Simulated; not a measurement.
Hg2O:

```
Hg O
1.0
     3.62110    0.00000    0.00000
     0.00000    3.62110    0.00000
     0.00000    0.00000   10.44640
Hg O
4 2
Direct
  0.50000 0.00000 0.13680
  0.50000 0.00000 0.63680
  0.00000 0.50000 0.36320
  0.00000 0.50000 0.86320
  0.00000 0.00000 0.50000
  0.50000 0.50000 0.00000
```

The cell was built by a generator and needn't be a form met in nature.

The cell isn't the ideal one: as made, not relaxed: species swapped into the HgI2 type (P4_2/nmc, No. 137).

```yaml
Program: an electronic-structure code
Task: relaxation of cell and atoms
Functional: r2SCAN
Dispersion: rVV10
Potentials_or_basis: built-in PAW polarizable
Cutoff: 500 eV
Density_cutoff: 2500 eV
k_mesh: 5 × 5 × 2
Occupations: fermi-dirac, width 0.05 eV
Spin: no spin polarisation
```

At the start: volume 22.83 Å³/atom.

Task: How do energy, volume and symmetry change on relaxing?

Result: Over 7 steps the energy falls by 191.9 meV/atom and the volume is 18.21 Å³/atom (-20.3 %); space group P4_2/nmc (No. 137, to 0.05 Å).

The path:
| step | energy change (eV) | largest force (eV/Å) | volume (Å³) |
| --- | --- | --- | --- |
| 1 | 0.0000 | 0.3917 | 136.98 |
| 2 | -0.8554 | 0.4790 | 120.39 |
| 3 | -0.9970 | 0.8284 | 103.99 |
| 4 | -1.1392 | 0.2325 | 111.69 |
| 5 | -1.1625 | 0.0024 | 109.43 |
| 6 | -1.1627 | 0.0041 | 109.24 |
| 7 | -1.1517 | 0.0053 | 109.24 |

Final structure:
```
CELL_PARAMETERS angstrom
3.37070 0.00000 0.00000
0.00000 3.37070 0.00000
0.00000 0.00000 9.61447
ATOMIC_POSITIONS crystal
Hg 0.50000 0.00000 0.15794
Hg 0.50000 0.00000 0.65794
Hg 0.00000 0.50000 0.34206
Hg 0.00000 0.50000 0.84206
O 0.00000 0.00000 0.50000
O 0.50000 0.50000 0.00000
```

Caveat: the volume moved by over 15 %; the PAW data sets were made with another functional, which shifts forces and pressure a little; pairwise dispersion overbinds metals, which lowers pressure and volume.

The run behind this (6 atoms in its input) needed 84 s (wall time) on 2 threads of Arm Neoverse V1. The host was shared, and the program was a development build.
